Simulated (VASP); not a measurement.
# CdSe (F-43m) in VASP: notebook, part 2 of 2

VASP 6.6.1. The steps go on from the part before.

### 5 Band structure, LDA

The input, INCAR:

```
SYSTEM = CdSe
PREC = Accurate
ENCUT = 520
EDIFF = 1E-6
ISMEAR = 0
SIGMA = 0.03
LREAL = .FALSE.
LASPH = .TRUE.
NELM = 80
ALGO = Normal
ISIF = 2
LWAVE = .FALSE.
LCHARG = .FALSE.
GGA = CA
NBANDS = 16
```

The input, KPOINTS:

```
regular mesh
0
G
  8 8 8
  0 0 0
```

The input, POSCAR:

```
CdSe                                    
1.0
    0.0000000000      3.0462071948      3.0462071948
    3.0462071948      0.0000000000      3.0462071948
    3.0462071948      3.0462071948      0.0000000000
  Cd              Se            
     1     1
Direct
     0.0000000000000000    0.0000000000000000    0.0000000000000000
     0.2500000000000000    0.2500000000000000    0.2500000000000000
```

KPOINTS_OPT is that of step 4.

Potentials or basis: VASP PAW LDA potentials, release 64 (Cd, Se).

Launch:

```
> cat potpaw_LDA.64/Cd/POTCAR potpaw_LDA.64/Se/POTCAR > POTCAR
> mpirun -np 1 vasp_std > vasp.out
```

OUTCAR:

```text
SYSTEM = CdSe
   PREC = Accurate
   ENCUT = 520
   EDIFF = 1E-6
   ISMEAR = 0
   LREAL = .FALSE.
   LASPH = .TRUE.
   NELM = 80
   ISIF = 2
   GGA = CA

 ion  position               nearest neighbor table
   1  0.000  0.000  0.000-   2 2.64   2 2.64   2 2.64   2 2.64
   2  0.250  0.250  0.250-   1 2.64   1 2.64   1 2.64   1 2.64

  LATTYP: Found a face centered cubic cell.
 ALAT       =     6.0924143896

  Lattice vectors:

 A1 = (   0.0000000000,   3.0462071948,   3.0462071948)
[... 642 lines left out ...]

------------------------ aborting loop because EDIFF is reached ----------------------------------------

  FORCE on cell =-STRESS in cart. coord.  units (eV):
  Direction    XX          YY          ZZ          XY          YZ          ZX
  --------------------------------------------------------------------------------------
  -------------------------------------------------------------------------------------
  Total       -0.6349809     -0.6349809     -0.6349809      0.0000000      0.0000000     -0.0000000
  in kB      -17.9954597    -17.9954597    -17.9954597      0.0000000      0.0000000     -0.0000000
  external PRESSURE =     -17.9954597 kB  Pullay stress =       0.0000000 kB

 VOLUME and BASIS-vectors are now :
 -----------------------------------------------------------------------------
  energy-cutoff  :      520.00
  volume of cell :       56.53
      direct lattice vectors                 reciprocal lattice vectors
     0.000000000  3.046207195  3.046207195    -0.164138540  0.164138540  0.164138540
     3.046207195  0.000000000  3.046207195     0.164138540 -0.164138540  0.164138540
     3.046207195  3.046207195  0.000000000     0.164138540  0.164138540 -0.164138540

 POSITION                                       TOTAL-FORCE (eV/Angst)
 -----------------------------------------------------------------------------------
      0.00000      0.00000      0.00000         0.000000      0.000000      0.000000
      1.52310      1.52310      1.52310        -0.000000     -0.000000     -0.000000
 -----------------------------------------------------------------------------------
    total drift:                                0.000000      0.000000      0.000000

  FREE ENERGIE OF THE ION-ELECTRON SYSTEM (eV)
  ---------------------------------------------------
  free  energy   TOTEN  =        -6.7514036326 eV

  energy  without entropy=       -6.7514036326  energy(sigma->0) =       -6.75140363
```

OSZICAR:

```text
N       E                     dE             d eps       ncg     rms          rms(c)
DAV:   1     0.110157519821E+03    0.11016E+03   -0.87950E+03   928   0.102E+03
DAV:   2    -0.284461739735E+01   -0.11300E+03   -0.10722E+03  1112   0.251E+02
DAV:   3    -0.710482949274E+01   -0.42602E+01   -0.42534E+01  1120   0.508E+01
[... 48 lines left out ...]
DAV:   6    -0.292553787968E+04   -0.33932E-04     1200
DAV:   7    -0.292553788011E+04   -0.42922E-06      928
       N       E                     dE             ncg
DAV:   1     0.908159490827E+04   -0.74926E+04      456
DAV:   2     0.753008851582E+04   -0.15515E+04      544
DAV:   3     0.747510707221E+04   -0.54981E+02      520
DAV:   4     0.747489485529E+04   -0.21222E+00      600
DAV:   5     0.747489349772E+04   -0.13576E-02      544
DAV:   6     0.747489348230E+04   -0.15419E-04      608
DAV:   7     0.747489348209E+04   -0.20236E-06      472
```

Wall time 50 s (1 thread of Intel Xeon Platinum 8259CL at 2.50GHz (Skylake/Cascade Lake), shared host); peak memory 0.18 GiB.

Results:

* Free energy: -6.7514 eV
* Pressure: -1.8 GPa
* Band gap on the k mesh: 0.35 eV, direct
* Band gap along the path: 0.35 eV, direct

Levels at the corners of the path, in eV from the valence-band top:
```
point  band 6  band 7  band 8  band 9  band 10  band 11  band 12  band 13
    Γ   -7.56    0.00    0.00    0.00     0.35     5.80     5.80     5.80
    X   -7.21   -4.14   -1.87   -1.87     2.94     3.61     8.86     9.99
    X   -7.21   -4.14   -1.87   -1.87     2.94     3.61     8.86     9.99
    W   -7.08   -4.05   -2.26   -2.24     4.90     5.06     6.28     7.41
    W   -7.08   -4.05   -2.26   -2.24     4.90     5.06     6.28     7.41
    K   -7.12   -4.08   -2.56   -1.53     3.53     5.01     8.05     8.46
    K   -7.12   -4.08   -2.56   -1.53     3.53     5.01     8.05     8.46
    Γ   -7.56    0.00    0.00    0.00     0.35     5.80     5.80     5.80
    Γ   -7.56    0.00    0.00    0.00     0.35     5.80     5.80     5.80
    L   -7.27   -4.45   -0.76   -0.76     2.19     6.31     6.31     7.18
    L   -7.27   -4.45   -0.76   -0.76     2.19     6.31     6.31     7.18
    U   -7.12   -4.08   -2.56   -1.53     3.53     5.01     8.05     8.46
    U   -7.12   -4.08   -2.56   -1.53     3.53     5.01     8.05     8.46
    W   -7.08   -4.05   -2.26   -2.24     4.90     5.06     6.28     7.41
    W   -7.08   -4.05   -2.26   -2.24     4.90     5.06     6.28     7.41
    L   -7.27   -4.45   -0.76   -0.76     2.19     6.31     6.31     7.18
    L   -7.27   -4.45   -0.76   -0.76     2.19     6.31     6.31     7.18
    K   -7.12   -4.08   -2.56   -1.53     3.53     5.01     8.05     8.46
    U   -7.12   -4.08   -2.56   -1.53     3.53     5.01     8.05     8.46
    X   -7.21   -4.14   -1.87   -1.87     2.94     3.61     8.86     9.99
```

### 6 Band structure, HSE06, spin-orbit coupling, no magnetisation

POSCAR is that of step 5.

The input, INCAR.step1:

```
SYSTEM = CdSe
PREC     = Accurate       ! precision mode
ENCUT    = 520            ! plane-wave cutoff, eV
EDIFF    = 1E-5           ! SCF threshold, eV
ISMEAR   = 0              ! smearing method
SIGMA    = 0.03           ! smearing width, eV
LREAL    = .False.        ! projectors in reciprocal space
LASPH    = .True.         ! aspherical terms in the spheres
NELM     = 80             ! most SCF steps
ALGO     = Normal         ! electronic algorithm
ISIF     = 2              ! what is computed and relaxed
LWAVE    = .True.         ! write WAVECAR
LCHARG   = .False.        ! write CHGCAR
MAGMOM   = 0 0 0 0 0 0    ! initial moments
LORBIT   = 11             ! projections on sites
LSORBIT  = .True.         ! spin-orbit coupling
GGA_COMPAT= .False.      
NBANDS   = 32             ! bands
GGA      = PE             ! functional
```

The input, INCAR.step2:

```
SYSTEM = CdSe
PREC     = Accurate       ! precision mode
ENCUT    = 520            ! plane-wave cutoff, eV
EDIFF    = 1E-7           ! SCF threshold, eV
ISMEAR   = 0              ! smearing method
SIGMA    = 0.03           ! smearing width, eV
LREAL    = .False.        ! projectors in reciprocal space
LASPH    = .True.         ! aspherical terms in the spheres
NELM     = 80             ! most SCF steps
ALGO     = Normal         ! electronic algorithm
ISIF     = 2              ! what is computed and relaxed
LWAVE    = .False.        ! write WAVECAR
LCHARG   = .False.        ! write CHGCAR
MAGMOM   = 0 0 0 0 0 0    ! initial moments
LORBIT   = 11             ! projections on sites
LSORBIT  = .True.         ! spin-orbit coupling
GGA_COMPAT= .False.      
GGA      = PE             ! functional
LHFCALC  = .True.         ! exact exchange
HFSCREEN = 0.2            ! screening, 1/A
PRECFOCK = Fast         
NBANDS   = 32             ! bands
ISTART   = 1
```

The input, KPOINTS:

```
Automatic mesh
0
Gamma
  4 4 4
  0 0 0
```

The input, KPOINTS_OPT:

```
explicit points
9
Reciprocal
 0.0000000000  0.0000000000  0.0000000000 1
 0.3750000000  0.3750000000  0.7500000000 1
 0.5000000000  0.5000000000  0.5000000000 1
 0.6250000000  0.2500000000  0.6250000000 1
 0.5000000000  0.2500000000  0.7500000000 1
 0.5000000000  0.0000000000  0.5000000000 1
 0.4000000000  0.0000000000  0.4000000000 1
 0.4250000000  0.0000000000  0.4250000000 1
 0.4500000000  0.0000000000  0.4500000000 1
```

Potentials or basis: VASP PAW PBE potentials, release 64 (Cd, Se).

Launch:

```
> cat potpaw_PBE.64/Cd/POTCAR potpaw_PBE.64/Se/POTCAR > POTCAR
> cp INCAR.step1 INCAR
> mpirun -np 1 vasp_ncl > vasp.out
> cp INCAR.step2 INCAR
> mpirun -np 1 vasp_ncl > vasp.out
```

OUTCAR:

```text
SYSTEM = CdSe
   PREC = Accurate
   ENCUT = 520
   EDIFF = 1E-7
   ISMEAR = 0
   LREAL = .False.
   LASPH = .True.
   NELM = 80
   ISIF = 2
   LORBIT = 11
   LSORBIT = .True.
   GGA = PE
   LHFCALC = .True.
   HFSCREEN = 0.2
   PRECFOCK = Fast
   ISTART = 1

 ion  position               nearest neighbor table
   1  0.000  0.000  0.000-   2 2.64   2 2.64   2 2.64   2 2.64
   2  0.250  0.250  0.250-   1 2.64   1 2.64   1 2.64   1 2.64

  LATTYP: Found a face centered cubic cell.
 ALAT       =     6.0924143896

  Lattice vectors:

 A1 = (   0.0000000000,   3.0462071948,   3.0462071948)
 A2 = (   3.0462071948,   0.0000000000,   3.0462071948)
 A3 = (   3.0462071948,   3.0462071948,   0.0000000000)

Analysis of symmetry for initial positions (statically):
=====================================================================
 Subroutine PRICEL returns:
 Original cell was already a primitive cell.

 Routine SETGRP: Setting up the symmetry group for a
 face centered cubic supercell.

 Subroutine GETGRP returns: Found 24 space group operations
 (whereof 24 operations were pure point group operations)
 out of a pool of 48 trial point group operations.

The static configuration has the point symmetry T_d .

Analysis of symmetry for dynamics (positions and initial velocities):
=====================================================================
 Subroutine PRICEL returns:
 Original cell was already a primitive cell.

 Routine SETGRP: Setting up the symmetry group for a
 face centered cubic supercell.

 Subroutine GETGRP returns: Found 24 space group operations
 (whereof 24 operations were pure point group operations)
 out of a pool of 48 trial point group operations.

The dynamic configuration has the point symmetry T_d .

Analysis of structural, dynamic, and magnetic symmetry:
=====================================================================
 Subroutine PRICEL returns:
 Original cell was already a primitive cell.

 Routine SETGRP: Setting up the symmetry group for a
 face centered cubic supercell.

 Subroutine GETGRP returns: Found 24 space group operations
 (whereof 24 operations were pure point group operations)
 out of a pool of 48 trial point group operations.

The overall configuration has the point symmetry T_d .

 Subroutine INISYM returns: Found 24 space group operations
 (whereof 24 operations are pure point group operations),
 and found     1 'primitive' translations

----------------------------------------------------------------------------------------

                                     Primitive cell

  volume of cell :      56.5338

  direct lattice vectors                    reciprocal lattice vectors
     0.000000000  3.046207195  3.046207195    -0.164138540  0.164138540  0.164138540
[... 123 lines left out ...]
  ---------------------------------------------------
  ext. energy  EPLUGINS =         0.00000000
  ---------------------------------------------------
  free energy    TOTEN  =        -6.87044072 eV

  energy without entropy =       -6.87044072  energy(sigma->0) =       -6.87044072

 E-fermi :   0.5799     XC(G=0):  -7.3521

 val. band max:        0.4384095282   @ k =   0.0000   0.0000   0.0000
 cond. band min:       1.8782832390   @ k =   0.0000   0.0000   0.0000
 fundamental gap:      1.4398737108
 Fermi energy:         0.5799026550

 k-point     1 :       0.0000    0.0000    0.0000
  band No.  band energies     occupation
      1     -13.3581      1.00000
      2     -13.3581      1.00000
      3      -9.1367      1.00000
      4      -9.1367      1.00000
      5      -9.1367      1.00000
      6      -9.1367      1.00000
[... 319 lines left out ...]
     29      14.1327      0.00000
     30      14.2183      0.00000
 [bands above 30 left out]

------------------------ aborting loop because EDIFF is reached ----------------------------------------

  FORCE on cell =-STRESS in cart. coord.  units (eV):
  Direction    XX          YY          ZZ          XY          YZ          ZX
  --------------------------------------------------------------------------------------
  -------------------------------------------------------------------------------------
  Total        0.5978561      0.5978561      0.5978561     -0.0000000     -0.0000000      0.0000000
  in kB       16.9433368     16.9433368     16.9433368     -0.0000000     -0.0000000      0.0000000
  external PRESSURE =      16.9433368 kB  Pullay stress =       0.0000000 kB

 VOLUME and BASIS-vectors are now :
 -----------------------------------------------------------------------------
  energy-cutoff  :      520.00
  volume of cell :       56.53
      direct lattice vectors                 reciprocal lattice vectors
     0.000000000  3.046207195  3.046207195    -0.164138540  0.164138540  0.164138540
     3.046207195  0.000000000  3.046207195     0.164138540 -0.164138540  0.164138540
     3.046207195  3.046207195  0.000000000     0.164138540  0.164138540 -0.164138540

 POSITION                                       TOTAL-FORCE (eV/Angst)
 -----------------------------------------------------------------------------------
      0.00000      0.00000      0.00000         0.000000     -0.000000     -0.000000
      1.52310      1.52310      1.52310        -0.000000      0.000000      0.000000
 -----------------------------------------------------------------------------------
    total drift:                               -0.000000      0.000002      0.000001

  FREE ENERGIE OF THE ION-ELECTRON SYSTEM (eV)
  ---------------------------------------------------
  free  energy   TOTEN  =        -6.8704407211 eV

  energy  without entropy=       -6.8704407211  energy(sigma->0) =       -6.87044072

 Spin-Orbit-Coupling matrix elements

 Ion:    1  E_soc:     -0.0552989
 l=   1
     0.0000000    -0.0024322    -0.0024322
    -0.0024322     0.0000000    -0.0024322
    -0.0024322    -0.0024322     0.0000000
 l=   2
     0.0000000    -0.0013904     0.0000000    -0.0013904    -0.0053939
    -0.0013904     0.0000000    -0.0040454    -0.0013904    -0.0013485
     0.0000000    -0.0040454     0.0000000    -0.0040454     0.0000000
    -0.0013904    -0.0013904    -0.0040454     0.0000000    -0.0013485
    -0.0053939    -0.0013485     0.0000000    -0.0013485     0.0000000
 l=   3
     0.0000000     0.0000000     0.0000000     0.0000000     0.0000000     0.0000000     0.0000000
     0.0000000     0.0000000     0.0000000     0.0000000     0.0000000     0.0000000     0.0000000
     0.0000000     0.0000000     0.0000000     0.0000000     0.0000000     0.0000000     0.0000000
     0.0000000     0.0000000     0.0000000     0.0000000     0.0000000     0.0000000     0.0000000
     0.0000000     0.0000000     0.0000000     0.0000000     0.0000000     0.0000000     0.0000000
     0.0000000     0.0000000     0.0000000     0.0000000     0.0000000     0.0000000     0.0000000
     0.0000000     0.0000000     0.0000000     0.0000000     0.0000000     0.0000000     0.0000000

 Ion:    2  E_soc:     -0.0373215
 l=   1
     0.0000000    -0.0062139    -0.0062139
    -0.0062139     0.0000000    -0.0062139
    -0.0062139    -0.0062139     0.0000000
 l=   2
     0.0000000    -0.0000034     0.0000000    -0.0000034    -0.0000029
    -0.0000034     0.0000000    -0.0000022    -0.0000034    -0.0000007
     0.0000000    -0.0000022     0.0000000    -0.0000022     0.0000000
    -0.0000034    -0.0000034    -0.0000022     0.0000000    -0.0000007
    -0.0000029    -0.0000007     0.0000000    -0.0000007     0.0000000
 l=   3
     0.0000000     0.0000000     0.0000000     0.0000000     0.0000000     0.0000000     0.0000000
     0.0000000     0.0000000     0.0000000     0.0000000     0.0000000     0.0000000     0.0000000
     0.0000000     0.0000000     0.0000000     0.0000000     0.0000000     0.0000000     0.0000000
     0.0000000     0.0000000     0.0000000     0.0000000     0.0000000     0.0000000     0.0000000
     0.0000000     0.0000000     0.0000000     0.0000000     0.0000000     0.0000000     0.0000000
     0.0000000     0.0000000     0.0000000     0.0000000     0.0000000     0.0000000     0.0000000
     0.0000000     0.0000000     0.0000000     0.0000000     0.0000000     0.0000000     0.0000000

 total charge

# of ion       s       p       d       tot
------------------------------------------
    1        0.411   0.310   9.598  10.319
    2        1.446   2.466   0.020   3.932
--------------------------------------------------
tot          1.857   2.776   9.618  14.251

 magnetization (x)

# of ion       s       p       d       tot
------------------------------------------
    1        0.000  -0.000   0.000  -0.000
    2       -0.000  -0.000  -0.000  -0.000
--------------------------------------------------
tot          0.000  -0.000   0.000  -0.000

 magnetization (y)

# of ion       s       p       d       tot
------------------------------------------
    1        0.000   0.000   0.000   0.000
    2        0.000  -0.000   0.000  -0.000
--------------------------------------------------
tot          0.000  -0.000   0.000   0.000

 magnetization (z)

# of ion       s       p       d       tot
------------------------------------------
    1       -0.000   0.000   0.000  -0.000
    2        0.000   0.000   0.000   0.000
--------------------------------------------------
tot         -0.000   0.000   0.000  -0.000
```

Run time: 29 min. Hardware: 1 thread of Intel Xeon 6975P-C (Granite Rapids), shared host; peak memory 0.42 GiB.

What came out:

```
Free energy                                           : -6.8704 eV
Pressure                                              : 1.7 GPa
Valence electrons inside the program's atomic spheres : Cd 10.32; Se 3.93
```

Caveat: the k mesh is coarse (spacing up to 0.45 Å⁻¹), so the values aren't converged, least of all with exact exchange; the PAW data sets were made with another functional, which shifts forces and pressure a little.

### 7 Summary

```tsv
level	potentials or basis	spin	k mesh	grid for exact exchange (PRECFOCK)	screening parameter	mesh quality	gap on the mesh (eV)	pressure (GPa)
r2SCAN	VASP PAW PBE potentials, release 64 (Cd, Se)	off	8 × 8 × 8	-	-	not flagged	1.08	1.4
TB-mBJ	VASP PAW PBE potentials, release 64 (Cd, Se)	off	8 × 8 × 8	-	-	not flagged	1.94	-
TB-mBJ	VASP PAW PBE potentials, release 64 (Cd, Se)	SOC, no magnetisation	6 × 6 × 6	-	-	not flagged	-	-
LDA	VASP PAW LDA potentials, release 64 (Cd, Se)	off	8 × 8 × 8	-	-	not flagged	0.35	-1.8
HSE06	VASP PAW PBE potentials, release 64 (Cd, Se)	SOC, no magnetisation	4 × 4 × 4	Fast	0.2 1/A	coarse	-	1.7
```

Alike in all rows: task band structure; cell as given; cutoff (eV) 520; smearing gaussian 0.03 eV.

Caveats: some runs use coarse meshes; the PAW data sets were made with another functional, which shifts forces and pressure a little (some runs).

Total energies depend on the potentials used, so only differences within one code and one set of settings carry meaning.
